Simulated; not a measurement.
Structure: CaClBr as a Janus 1T monolayer, at its r2SCAN minimum. In-plane lattice: a = 4.174 Å, b = 4.174 Å, γ = 120.0°; thickness between the outer nuclei 2.96 Å. Around Ca lie 3 Cl at 2.77 Å and 3 Br at 2.89 Å; around Cl lie 3 Ca at 2.77 Å; around Br lie 3 Ca at 2.89 Å.

```xyz
3
Lattice="4.1736 0.0000 0.0000 -2.0868 3.6144 0.0000 0.0000 0.0000 30.4298" Properties=species:S:1:pos:R:3 pbc="T T F"
Ca    0.0000    0.0000    9.0810
Cl    0.0000    2.4096   10.4378
Br    2.0868    1.2048    7.4812
```
The sheet repeats along a and b alone.

The questions ask for values computed with a PAW code on this geometry. No magnetic order. The prototype was imposed, so other structures may be more stable.

Task: What gap does PBE give, and where are the band edges?

Result: PBE gives an indirect gap of 5.21 eV, from Γ to M; the least direct gap is 5.51 eV at Γ.

Task: Estimate the gap with LDA on 12×12×1.

Result: The LDA gap is indirect, 4.99 eV (Γ to M), below the direct gap of 5.22 eV at Γ. The gap differs by -0.22 eV from PBE's.

Task: How does the gap change from PBE to r2SCAN (12×12×1)?

Result: The r2SCAN gap is indirect, 5.77 eV (Γ to M), below the direct gap of 6.17 eV at M. The gap differs by +0.56 eV from PBE's.

Task: How does the gap change from PBE to HSE06+SOC (6×6×1)?

Result: The HSE06+SOC gap is indirect, 6.48 eV (Γ to M), below the direct gap of 6.55 eV at Γ. Spin-orbit coupling itself accounts for -0.165 eV. The gap differs by +1.27 eV from PBE's.

Task: Roughly how does the cost of the HSE06+SOC run (6×6×1) compare with r2SCAN's (12×12×1)?

Result: About 30 times as much (30 core-minutes against 60 core-seconds, on 4 threads of AMD EPYC 7R43 64-Core Processor (Zen 3), on a shared host).

Only the levels marked +SOC include spin-orbit coupling.

The meshes of the hybrids are coarse, so their gaps aren't converged to the digits shown.

For some runs the program warns that the potential is rough where the density is thin, which bears on empty states near the vacuum.
